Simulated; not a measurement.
Method: DFT PBE, scalar-relativistic, plane waves, PAW. All cells share a 420 eV cutoff and Γ-centred k meshes spaced about 0.3 Å⁻¹ or finer (0.25 for metals, 2π included). No spin polarisation in the final relaxations.

Temperature and zero-point effects are left out. All come from trial cells, and lower structures may exist.

Problem. Order these relaxed structures of HfZr2Se4 by energy, lowest first, with the energy over the lowest of them.
A.

```
CELL_PARAMETERS angstrom
7.21226 -1.82910 0.00000
7.21226 1.82910 0.00000
-3.07137 0.00000 6.01628
ATOMIC_POSITIONS crystal
Zr 0.25427 0.25427 0.30361
Zr 0.74573 0.74573 0.69639
Hf 0.00000 0.00000 0.00000
Se 0.36676 0.36676 0.03382
Se 0.63324 0.63324 0.96618
Se 0.10473 0.10473 0.44091
Se 0.89527 0.89527 0.55909
```

B.

```
CELL_PARAMETERS angstrom
3.89229 -5.33157 0.00000
3.89229 5.33157 0.00000
0.00000 0.00000 3.78430
ATOMIC_POSITIONS crystal
Zr 0.50000 0.00000 0.50000
Zr 0.00000 0.50000 0.50000
Hf 0.00000 0.00000 0.00000
Se 0.26205 0.73795 0.00000
Se 0.73795 0.26205 0.00000
Se 0.25375 0.25375 0.50000
Se 0.74625 0.74625 0.50000
```

C.

```
CELL_PARAMETERS angstrom
1.92009 1.10856 13.08010
-1.92009 1.10856 13.08010
0.00000 -2.21713 13.08010
ATOMIC_POSITIONS crystal
Zr 0.58559 0.58559 0.58559
Zr 0.41441 0.41441 0.41441
Hf 0.00000 0.00000 0.00000
Se 0.87959 0.87959 0.87959
Se 0.12041 0.12041 0.12041
Se 0.70583 0.70583 0.70583
Se 0.29417 0.29417 0.29417
```

Solution. A (0 meV/atom), B (40 meV/atom), C (186 meV/atom). Forms: A C2/m; B Cmmm; C R-3m. Counting Se atoms around Hf and Zr (those within 1.25 times the shortest such distance or 1.15 times the sum of covalent radii): A has Hf 6, Zr 6; B has Hf 6, Zr 6; C has Hf 6, Zr 6.

No dispersion correction is applied, so the spacing and binding between layers, chains or molecules are poorly described (R-3m), and this can change margins and order among such cells. These runs have no spin–orbit coupling, which can matter for Hf. Cells relaxed within their symmetry can be saddle points. Some candidate types were left out of the draw beforehand, so a known form may be missing.

Run times: 6 of the runs behind this (PBE cell relaxation; inputs of 7 atoms) took 90 s to 26 min of wall time each (median 5.4 min), on one thread of Intel Xeon at 2.5 GHz (Skylake/Cascade Lake). Launch command: `dft run input.yaml --threads 1 --pin off --max-ram 2560MiB --backend cpu --events-out ev --progress --plain --runs-dir out`. The hosts were shared with other jobs. The program was a development build.
